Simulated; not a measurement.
35Cl nuclear quadrupole resonance in CaH₄Cl₂O₂

Cell: a measured structure from the Crystallography Open Database (COD), ions relaxed with PBE at fixed cell.

```cif
data_CaH4Cl2O2
_symmetry_space_group_name_H-M 'Pbcn'
_symmetry_Int_Tables_number 60
_cell_length_a 5.8930
_cell_length_b 7.4690
_cell_length_c 12.0700
_cell_angle_alpha 90.000
_cell_angle_beta 90.000
_cell_angle_gamma 90.000
loop_
_atom_site_label
_atom_site_type_symbol
_atom_site_symmetry_multiplicity
_atom_site_Wyckoff_symbol
_atom_site_fract_x
_atom_site_fract_y
_atom_site_fract_z
Ca Ca 4 c 0.0000 0.2049 0.2500
H5 H 8 d 0.4178 0.2647 0.1161
H13 H 8 d 0.2642 0.1480 0.0373
Cl Cl 8 d 0.7166 0.4325 0.1349
O O 8 d 0.2719 0.2007 0.1119
```

One atom of each set is listed.

All values are calculated (DFT, r2SCAN, plane waves and PAW, scalar-relativistic, 500 eV cutoff, Γ-centred 4×3×2 k-points, Fermi–Dirac smearing 0.02 eV), not measured.

35Cl: I = 3/2, Q = -81.12 mb (year-2017 value). Static lattice, zero field.

(1) At which frequencies do the 35Cl NQR lines lie?

(2) And for Cl-37 (I = 3/2, Q = -63.93 mb) on Cl?

Answers

(1) For I = 3/2 there is one line, ν = (|C_Q|/2)(1 + η²/3)^½.

```csv
site,atoms,V_zz (10²¹ V/m²),C_Q (MHz),η,line frequencies (MHz)
Cl,8,-2.21,4.34,0.41,2.23
```

(2) C_Q scales with Q to 3.42 MHz, with lines at 1.76 MHz.

The largest force is 0.5 eV/Å, so the atoms aren't at the calculated equilibrium and relaxing them would move these values.

Timing: the run behind this (36 atoms in its input) needed 2.1 min (wall time) on one thread of Arm Neoverse V2, with a peak memory of 2 GiB. Launch command: `dft run input.yaml --threads 1 --pin off --max-ram 3072MiB --backend cpu --events-out ev --progress --plain --runs-dir out`. The host was shared, so the time is rough. The program was a development build.
